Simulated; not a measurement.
Method: DFT PBE, scalar-relativistic, plane waves, PAW. All cells share a 420 eV cutoff and Γ-centred k meshes spaced at most about 0.3 Å⁻¹ (about 0.25 or finer for metals, 2π included). No spin polarisation.

Temperature and zero-point effects are left out.

**Question.** Which of these relaxed structures of CaZr is the lowest in energy?
A.

Space group P-6m2 (No. 187). a = 3.317 Å, b = 3.317 Å, c = 5.940 Å, α = 90.00°, β = 90.00°, γ = 120.00°
```tsv
atom	site	symmetry	x	y	z
Ca	1e	-6m2	0.6667	0.3333	0.0000
Zr	1b	-6m2	0.0000	0.0000	0.5000
```

B.

Space group Fm-3m (No. 225). a = 6.267 Å, b = 6.267 Å, c = 6.267 Å, α = 90.00°, β = 90.00°, γ = 90.00°
```
atom  site  symmetry       x       y       z
  Ca    4b      m-3m  0.5000  0.0000  0.0000
  Zr    4a      m-3m  0.0000  0.0000  0.0000
```

C.

Space group Pm-3m (No. 221). a = 3.866 Å, b = 3.866 Å, c = 3.866 Å, α = 90.00°, β = 90.00°, γ = 90.00°
| atom | site | symmetry | x | y | z |
| --- | --- | --- | --- | --- | --- |
| Ca | 1b | m-3m | 0.5000 | 0.5000 | 0.5000 |
| Zr | 1a | m-3m | 0.0000 | 0.0000 | 0.0000 |

D.

Space group P4/mmm (No. 123). a = 3.266 Å, b = 3.266 Å, c = 5.314 Å, α = 90.00°, β = 90.00°, γ = 90.00°
```csv
atom,site,symmetry,x,y,z
Ca,1d,4/mmm,0.5000,0.5000,0.5000
Zr,1a,4/mmm,0.0000,0.0000,0.0000
```

E.

Space group P2_13 (No. 198). a = 6.130 Å, b = 6.130 Å, c = 6.130 Å, α = 90.00°, β = 90.00°, γ = 90.00°
```
atom  site  symmetry       x       y       z
  Ca    4a       .3. 0.8478  0.8478  0.8478
  Zr    4a       .3. 0.1459  0.1459  0.1459
```

**Answer.** A. The next of these, D, lies 77 meV/atom higher. Forms: A P-6m2; D CuAu (L1_0) type, P4/mmm; C caesium chloride type, Pm-3m; E FeSi (B20) type, P2_13; B rock salt type, Fm-3m. Counting all near atoms (those within 1.25 times the shortest distance at each site; a plus sign parts nearer from farther groups): A has Ca 12, Zr 12; D has Ca 12, Zr 12; C has Ca 8+6, Zr 8+6; E has Ca 7+6, Zr 7+6; B has Ca 6, Zr 6. All come from invented guesses. Even the lowest of the cells shown lies +0.39 eV/atom against the elements.

The k mesh leaves some 4 meV/atom of noise in the energy of each metallic cell. Cells relaxed within their symmetry can be saddle points. Some types were kept out of the candidates beforehand, so the set may lack a known form.
